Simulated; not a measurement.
**An added N started as a split pair with a N atom in β-Si3N4, 43 atoms, charge +1 (first site at 0.700, 0.670, 0.417 in fractions of the cell)**

All numbers come from an electronic-structure code (PAW, plane waves, no spin–orbit coupling) at the single k point (¼, ¼, ¼) without its symmetry partners. The atoms were relaxed with PBEsol in a fixed cell; other functionals are single points on those atoms unless said otherwise. The valence top and gap of the host come from its small cell on a dense mesh, with the band extrema sought between the mesh points, lined up by the mean potential, PBEsol gap 4.19 eV, HSE06 gap 5.76 eV. The charge correction uses an assumed dielectric constant of 8.

Cell: a = 7.625 Å, b = 7.625 Å, c = 8.731 Å, α = 90.00°, β = 90.00°, γ = 120.00°.

Nearest atoms after relaxation, from the placed atom (for vacancies from the middle of the vacant sites): N at 1.40 Å, Si at 2.37 Å, Si at 2.54 Å, Si at 2.54 Å, N at 2.58 Å, N at 2.58 Å, Si at 2.61 Å, N at 2.69 Å.

Chemical potentials μ are those of reference phases of the elements at zero temperature by the same functional (the usual solids, diamond for C, grey Sn, and the molecules H2, N2, O2, F2, Cl2, Br2 and S8).

```csv
functional,E(defect) − E(host) − Σ nμ + q·E_VBM (eV),monopole (eV),alignment (eV),formation energy at E_F = VBM (eV),moment (μB),"wall time, shared host"
PBEsol,4.11,0.33,0.16,4.60,2.0,34 s on 7 threads of Neoverse-V2 (relaxation)
```

**Question.** Estimate the formation energy and moment that HSE06 gives on these atoms.

**Answer.** 4.13 eV at E_F = VBM (3.61 eV before the monopole term 0.33 eV and the alignment 0.19 eV), moment 2.0 μB.

HSE06 one-electron levels near the gap (the ten most localised at most), from the host's valence top, not corrected for the charge's images:

| level (eV) | spin | filling | atoms sharing it | element of the atom with most weight |
| --- | --- | --- | --- | --- |
| 2.84 | down | 0.00 | 2.5 | N |
| 3.04 | down | 0.00 | 2.1 | N |

PBEsol tends to spread a hole over several anions where a hybrid would trap it on one, and single points on PBEsol atoms lack that distortion.

All elements are taken at their own reference at once; growth conditions shift these energies, within the limits that competing phases set.

One k point and a cell of this size can leave errors of several tenths of an eV in such numbers.
